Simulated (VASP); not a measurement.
Wanted: the native input for a VASP 6.6.1 run.

| Property | Result |
| --- | --- |
| Task | single point |
| Functional | LDA |
| Potentials or basis | VASP PAW LDA potentials, release 64 (Zr_sv, O) |
| Cutoff | 520 eV |
| k mesh | 12 × 12 × 1 |
| Occupations | gaussian, width 0.01 eV |
| Spin | no spin polarisation |
| Dipole correction | yes |
| Further INCAR settings | ALGO = Fast; EDIFF = 1e-06; NBANDS = 19 |

The structure of ZrO2 lies in POSCAR:

```
ZrO2
1.0
    3.1308994373      0.0000000000      0.0000000000
   -1.5654497186      2.7114384494      0.0000000000
    0.0000000000      0.0000000000     29.6912573608
Zr O
1 2
Direct
    0.3333333333      0.6666666667      0.3031195308
    0.6666666667      0.3333333333      0.3420492487
    0.6666666667      0.3333333333      0.2641898129
```

The cell was built by a generator and needn't be a form met in nature.

The input as run:

INCAR

```
SYSTEM = ZrO2
PREC = Accurate
ENCUT = 520
EDIFF = 1E-6
ISMEAR = 0
SIGMA = 0.01
LREAL = .FALSE.
LASPH = .TRUE.
NELM = 100
ALGO = Fast
ISIF = 2
LWAVE = .FALSE.
LCHARG = .FALSE.
LDIPOL = .TRUE.
IDIPOL = 3
DIPOL = 0.5 0.5 0.303
NBANDS = 19
```

KPOINTS

```
Automatic mesh
0
G
  12 12 1
  0 0 0
```

Potentials or basis: VASP PAW LDA potentials, release 64 (Zr_sv, O).

Launch:

```console
$ cat potpaw_LDA.64/Zr_sv/POTCAR potpaw_LDA.64/O/POTCAR > POTCAR
$ mpirun -np 1 vasp_std > vasp.out
```

It gave:

The largest force is 0.320 eV/Å. The band gap on the k mesh is 1.60 eV, indirect (least direct gap 1.70 eV).

Wall time 2 min on 1 thread of Intel(R) Xeon(R) 6975P-C (Granite Rapids) (shared host), peak memory 0.31 GiB.
